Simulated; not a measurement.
# PbCl2 (MoSi2 type): a single-point run

Aim: a sound single-point run of PbCl2 (MoSi2 type). The structure is shown as the input types it.

Program: an electronic-structure code. Level of theory: Kohn-Sham DFT, with the functional, basis and potentials that each input names (as first typed). These are calculated values, not measurements.

2 further runs of the same task are left out: 2 that didn't finish. Runs told in other sessions of the task aren't counted.

## Step 1: The structure to begin with

The structure is tetragonal, space group I4/mmm (No. 139). The conventional cell has a = 3.690 Å, b = 3.690 Å, c = 13.599 Å, α = 90.00°, β = 90.00°, γ = 90.00°. Pb (site symmetry 4/mmm) is surrounded by 8 Cl at 3.08 Å. Cl (site symmetry 4mm) is surrounded by 4 Pb at 3.08 Å.

As a file:

```xyz
3
Lattice="-1.8450 1.8450 6.7997 1.8450 -1.8450 6.7997 1.8450 1.8450 -6.7997" Properties=species:S:1:pos:R:3 pbc="T T T"
Pb    0.0000    0.0000    0.0000
Cl    0.0000    0.0000    5.1669
Cl    0.0000    0.0000    8.4325
```

## Step 2: Input and run

The input, input.yaml:

```yaml
crystal:
  lattice:
    - [-1.8450215656, 1.8450215656, 6.7997219088]
    - [1.8450215656, -1.8450215656, 6.7997219088]
    - [1.8450215656, 1.8450215656, -6.7997219088]
  atoms:
    - { symbol: Pb, position: [0.0, 0.0, 0.0] }
    - { symbol: Cl, position: [0.3799343622, 0.3799343622, 0.0] }
    - { symbol: Cl, position: [0.6200656378, 0.6200656378, 0.0] }
basis:
  ecutwfc: 420
  ecutrho_ratio: 4
kpoints:
  mp_grid: { grid: [14, 14, 14] }
hamiltonian:
  xc: pbe
  hubbard: { sites: [{ species: Pb, l: p, u_eff: 40.0 }] }
scf:
  occupations: { method: gaussian, width: 0.05 }
  max_iter: 80
output:
  forces: true
  stress: true
```

Launch:

```console
$ dft run input.yaml --threads 2 --pin off --max-ram 2662MiB --backend cpu --events-out ev --progress --plain --runs-dir out
```

**Question.** How will this run end, and is anything wrong with its input?

The program finished normally. It gives a pressure of 18 GPa, which is large; a structure far from rest gives such values too, whatever the setting.

Look at the input: hamiltonian.hubbard.sites is [{species: Pb, l: p, u_eff: 40.0}]. The Hubbard parameter is far from any physical value.

Run again and compare: delete hamiltonian.hubbard.sites.

Time and hardware: of two timed runs behind this (inputs of 3 atoms), the shorter took 12 s of wall time and the longer 48 s, on 2 threads of Arm Neoverse V2. Of these: PBE single point, 48 s. The hosts were shared, and the program was a development build.
